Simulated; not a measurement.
B4SbAs3 as one 8-atom ordering (R3m) on the zincblende lattice at its r2SCAN geometry, run in a plane-wave code at 2 levels of theory. The calculation is non-magnetic, and the structure need not be a phase that has been made.

The PBE+SOC input:
```yaml
crystal:
  lattice:
    - [1.7350102541, 1.0017086372, 11.3425248133]
    - [-1.7350102541, 1.0017086372, 11.3425248133]
    - [0.0, -2.0034172745, 11.3425248133]
  atoms:
    - { symbol: As, position: [0.0022259651, 0.0022259651, 0.0022259651] }
    - { symbol: As, position: [0.7496711426, 0.7496711426, 0.7496711426] }
    - { symbol: As, position: [0.4971409898, 0.4971409898, 0.4971409898] }
    - { symbol: Sb, position: [0.250523433, 0.250523433, 0.250523433] }
    - { symbol: B, position: [0.6887603319, 0.6887603319, 0.6887603319] }
    - { symbol: B, position: [0.4361674565, 0.4361674565, 0.4361674565] }
    - { symbol: B, position: [0.1835331667, 0.1835331667, 0.1835331667] }
    - { symbol: B, position: [0.9419775145, 0.9419775145, 0.9419775145] }
kpoints:
  mp_grid: { grid: [8, 8, 8] }
  band_path:
    path:
      - [0.0, 0.0, 0.0]
      - [-0.5, -0.5, -0.5]
      - [-0.5, -0.1718662926, -0.8281337074]
      - [-0.1718662926, 0.1718662926, -0.5]
      - [0.0, 0.0, -0.5]
      - [0.0, 0.3359331463, -0.3359331463]
      - [-0.3359331463, 0.0, -0.6640668537]
      - [-0.5, 0.0, -0.5]
      - [0.197917, 0.197917, -0.203125]
    npoints: 1
hamiltonian:
  xc: pbe
scf:
  occupations: { method: fermi_dirac, width: 0.02 }
  n_extra_bands: 12
magnetization:
  noncollinear: true
  spin_orbit: true
output:
  forces: true
  stress: true
  eigenvalues: true
```

Main results, then, where recorded, the levels near the gap in eV from the Fermi energy (columns number the bands from 0), one row a point of the path (Γ, T, H₂, H₀, L, S₀, S₂, F, (0.198, 0.198, -0.203)):
```
Crystal: 8 atoms, lattice volume = 118.278 Å³
Symmetry: 6 space group operations + 6 with time reversal
Magnetic group: BNS 160.66 (UNI 1296)
```
```
Basis set: ecut = 420 eV, 2293 PW (Γ), FFT grids on a1−a3, a2−a3, a3
k-points: 65 of 512 (time reversal used)
SCF 1 converged in 9 iterations: F = -21678.339653 eV  dr2 = 6.15e-8
Free energy (F): -21678.339653 eV
Fermi energy:    11.601475 eV
--- Forces (eV/Å), atoms counted from 1 ---
  atom   1  As      0.00000      0.00000      0.03700
  atom   2  As      0.00000      0.00000      0.02382
  atom   3  As      0.00000      0.00000      0.03720
  atom   4  Sb      0.00000      0.00000    -0.08612
  atom   5  B       0.00000      0.00000    -0.02577
  atom   6  B       0.00000      0.00000    -0.02310
  atom   7  B       0.00000      0.00000      0.00233
  atom   8  B       0.00000      0.00000      0.03460
--- Stress (GPa, compression-positive) ---
        1.858098       0.000000       0.000000
        0.000000       1.858098       0.000000
        0.000000       0.000000       1.918263
  P = ⅓ Tr σ = 1.8782 GPa (18.782 kbar)
```
```tsv
band_62	band_63	band_64	band_65	band_66	band_67	band_68	band_69	band_70	band_71	band_72	band_73	band_74	band_75	band_76	band_77
-1.710	-1.710	-1.540	-1.540	-0.865	-0.865	-0.473	-0.473	-0.305	-0.305	1.246	1.246	1.586	1.586	2.099	2.099
-2.196	-2.196	-1.479	-1.479	-1.346	-1.346	-0.679	-0.679	-0.460	-0.460	1.239	1.239	1.596	1.596	2.045	2.045
-5.971	-5.771	-4.352	-4.339	-4.269	-4.245	-3.939	-3.896	-3.637	-3.608	1.651	1.683	1.820	1.844	2.746	2.766
-5.971	-5.771	-4.352	-4.339	-4.269	-4.245	-3.939	-3.896	-3.637	-3.608	1.651	1.683	1.820	1.844	2.746	2.766
-4.289	-4.289	-3.752	-3.752	-3.611	-3.611	-3.105	-3.105	-2.550	-2.550	0.583	0.583	0.921	0.921	1.804	1.804
-5.914	-5.735	-4.478	-4.387	-4.193	-4.155	-3.987	-3.929	-3.582	-3.573	1.524	1.546	2.175	2.226	2.272	2.306
-5.914	-5.735	-4.478	-4.387	-4.193	-4.155	-3.987	-3.929	-3.582	-3.573	1.524	1.546	2.175	2.226	2.272	2.306
-4.612	-4.612	-4.001	-4.001	-3.527	-3.527	-2.545	-2.545	-2.269	-2.269	0.495	0.495	0.599	0.599	1.299	1.299
-4.070	-4.067	-3.629	-3.593	-3.439	-3.434	-3.125	-3.116	-2.311	-2.306	0.317	0.317	1.061	1.069	1.392	1.396
```

PBE+SOC gives an indirect gap of 0.62 eV, from Γ to k = (0.198, 0.198, -0.203); the least direct gap is 1.55 eV at Γ.

**Question.** Another run on the same cell gave
```
Basis set: ecut = 500 eV, 3011 PW (Γ), FFT grids on a1−a3, a2−a3, a3
k-points: 65 of 512 (time reversal used)
SCF 1 converged in 7 iterations: F = -21718.629808 eV  dr2 = 3.94e-8
Free energy (F): -21718.629808 eV
Fermi energy:    11.160529 eV
--- Forces (eV/Å), atoms counted from 1 ---
  atom   1  As      0.00000      0.00000      0.00051
  atom   2  As      0.00000      0.00000      0.00008
  atom   3  As      0.00000      0.00000    -0.00011
  atom   4  Sb      0.00000      0.00000    -0.00008
  atom   5  B       0.00000      0.00000      0.00012
  atom   6  B       0.00000      0.00000      0.00003
  atom   7  B       0.00000      0.00000      0.00006
  atom   8  B       0.00000      0.00000    -0.00062
--- Stress (GPa, compression-positive) ---
       -0.003720       0.000000       0.000000
        0.000000      -0.003720       0.000000
        0.000000       0.000000       0.002861
  P = ⅓ Tr σ = -0.0015 GPa (-0.015 kbar)
```
```tsv
band_31	band_32	band_33	band_34	band_35	band_36	band_37	band_38
-1.316	-1.316	-0.450	0.000	0.000	1.842	2.203	2.719
-2.011	-1.096	-1.096	-0.175	-0.175	1.836	2.207	2.672
-5.742	-4.157	-4.105	-3.736	-3.432	2.273	2.439	3.416
-5.742	-4.157	-4.105	-3.736	-3.432	2.273	2.439	3.416
-4.140	-3.540	-3.397	-2.898	-2.302	1.135	1.483	2.420
-5.700	-4.266	-4.001	-3.777	-3.386	2.133	2.835	2.915
-5.700	-4.266	-4.001	-3.777	-3.386	2.133	2.835	2.915
-4.505	-3.836	-3.335	-2.246	-2.046	1.015	1.188	1.881
-3.909	-3.389	-3.212	-2.917	-2.047	0.850	1.643	1.994
```
Which level of theory and mesh gave it?

**Answer.** It is r2SCAN, on 8×8×8; the blocks that differ from the first input, but for the band path:
```yaml
hamiltonian:
  xc: r2scan
scf:
  occupations: { method: fixed }
  n_extra_bands: 6
```
(magnetization left out)
r2SCAN gives an indirect gap of 0.85 eV, from Γ to k = (0.198, 0.198, -0.203); the least direct gap is 1.84 eV at Γ. The mean stress is close to zero (0.00 GPa).

Totals of different functionals, or with and without spin-orbit coupling, can't be compared.

Only the levels marked +SOC include spin-orbit coupling.

Time and hardware: 5 timed runs behind this (inputs of 8 atoms) needed 35 s to 3.7 min of wall time each (median 1.9 min), on 4 threads of Intel Xeon at 2.5 GHz (Skylake/Cascade Lake). Of these: PBE band structure, 35 s; r2SCAN single point, 62 s; PBE relaxation, 3 min; r2SCAN relaxation, 3.7 min. Launch command: `dft run input.yaml --threads 4 --pin off --max-ram 6451MiB --backend cpu --events-out ev --progress --plain --runs-dir out`. The times give a sense of scale, and aren't a controlled comparison. The hosts were shared, so the times are rough. The program was a development build.
